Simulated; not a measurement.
The elements of this relaxed trial crystal are hidden behind letters.

```
lattice vectors (Å)
   4.6971    0.0000    0.0000
   0.0000    4.6971    0.0000
   0.0000    0.0000    4.6971
fractional positions
X 0.0000 0.5000 0.5000
X 0.5000 0.0000 0.5000
X 0.5000 0.5000 0.0000
Z 0.0000 0.0000 0.0000
```

Computed with an electronic-structure code, DFT PBE, scalar-relativistic, plane waves, PAW. The final run on the 4-atom cell used 420 eV, a Γ-centred 8×8×8 mesh, 0.10 eV smearing and no spin polarisation.

- Space group: Pm-3m (No. 221)
- Conventional cell: a = 4.697 Å
- Volume per atom: 25.91 Å³
- Density: 6.91 g/cm³
- Formation energy: +0.14 eV/atom
- Gap on the 8×8×8 mesh of the 4-atom cell: 0 eV (a metal)

Energies are uncorrected and count from the elements' standard states at the same level.

Question: X is a p-block element of period 5 and Z is a p-block element of period 4. Which elements are they?

Answer: X = Sn, Z = As, so the formula is Sn3As, here in the Cu3Au (L1_2) type. Density times volume gives a mean mass of 6.91 × 25.91/1.6605 = 107.8 u per atom, and this set has 107.8 u. Among the elements that the hints allow, noble gases aside, only these give it. Around Sn lie 4 As at 3.32 Å and 8 Sn at 3.32 Å; As is surrounded by 12 Sn at 3.32 Å.

An odd number of electrons in the primitive cell allows no gap without spin; a larger cell or a magnetic state could open one. The cell is a metal run without spin; a magnetic state may lie lower. Symmetry constrained the relaxation, so the result can be a saddle point. Another cell of the same search, in R-3m, lies 115 meV/atom lower, so this cell isn't the stable form at this level.

Time and hardware: 3 of the runs behind this (PBE cell relaxation; inputs of 4 atoms) took 12 s to 6.8 min of wall time each, on one thread of Intel Xeon at 2.5 GHz (Skylake/Cascade Lake). Launch command: `dft run input.yaml --threads 1 --pin off --max-ram 2560MiB --backend cpu --events-out ev --progress --plain --runs-dir out`. The hosts were shared with other jobs. The program was a development build.
